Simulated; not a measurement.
All numbers below come from an electronic-structure code, DFT PBE, scalar-relativistic, plane waves, PAW. All cells share a 420 eV cutoff and Γ-centred k meshes spaced at most about 0.3 Å⁻¹ (about 0.25 or finer for metals, 2π included). No spin polarisation in the final relaxations.

All energies are static (0 K, no zero-point motion). All come from trial cells, and lower structures may exist.

Task: Order these relaxed structures of GaSbTe2S by energy, lowest first, with the energy over the lowest of them.
A. Space group P4mm (No. 99), tetragonal, a = 4.675 Å, c = 7.767 Å. Around Ga lie 4 Te at 3.35 Å and 4 S at 3.40 Å; Sb is surrounded by 1 S at 2.36 Å and 4 Te at 3.20 Å; Te has 2 Sb at 3.20 Å, 4 Te at 3.31 Å and 2 Ga at 3.35 Å; S has 1 Sb at 2.36 Å and 4 Ga at 3.40 Å.
B. Space group Pmmm (No. 47), orthorhombic, a = 3.393 Å, b = 4.196 Å, c = 11.510 Å. Ga is surrounded by 2 Te at 2.67 Å; around Sb lie 4 S at 2.70 Å, 2 Te at 3.08 Å and 2 Sb at 3.39 Å; Te has 1 Ga at 2.67 Å, 1 Sb at 3.08 Å and 2 Te at 3.39 Å; S has 4 Sb at 2.70 Å.
C. Space group P3m1 (No. 156), trigonal, a = 4.793 Å, c = 7.904 Å. Ga is surrounded by 3 Te at 3.07 Å, 3 S at 3.18 Å and 3 Te at 3.55 Å; around Sb lie 4 Te at 3.01–3.15 Å; Te on its first site has 3 S at 2.78 Å, 3 Ga at 3.07 Å and 1 Sb at 3.15 Å; S has 3 Te at 2.78 Å and 3 Ga at 3.18 Å; 1 more site not described.
D. Space group Pm (No. 6), monoclinic, a = 4.157 Å, b = 8.035 Å, c = 10.067 Å, β = 99.2°. Around Ga lie 1 Ga at 2.49 Å and 3 Te at 2.66–2.69 Å; around Sb lie 2 S at 2.56–2.57 Å and 1 Te at 2.95 Å; around Te on its first site lie 2 Ga at 2.66–2.68 Å and 1 Sb at 2.95 Å; S on its first site has 2 Sb at 2.57 Å; 2 more sites not described.

Result: D (0 meV/atom), A (251 meV/atom), B (285 meV/atom), C (339 meV/atom). Forms: D Pm; A P4mm; B Pmmm; C P3m1. D holds Te–Te pairs (shortest 2.79 Å) (bonds between like non-metal atoms; other contacts aren't counted).

No dispersion correction is applied, so the spacing and binding between layers, chains or molecules are poorly described (P4mm), and this can change margins and order among such cells. These runs have no spin–orbit coupling, which can matter for Sb and Te. Cells relaxed within their symmetry can be saddle points. The Pm cell of GaSbTe2S came from shaking the Pmmm one. Some structure types and database cells were kept out of the candidates from the start, so a known form may be missing.

Cost: 4 of the runs behind this (PBE cell relaxation; inputs of 5 to 10 atoms) took 1.7 to 10 min of wall time each, on one thread of Intel Xeon 6975P-C (Granite Rapids). Launch command: `dft run input.yaml --threads 1 --pin off --max-ram 2560MiB --backend cpu --events-out ev --progress --plain --runs-dir out`. The hosts were shared with other jobs. The program was a development build.
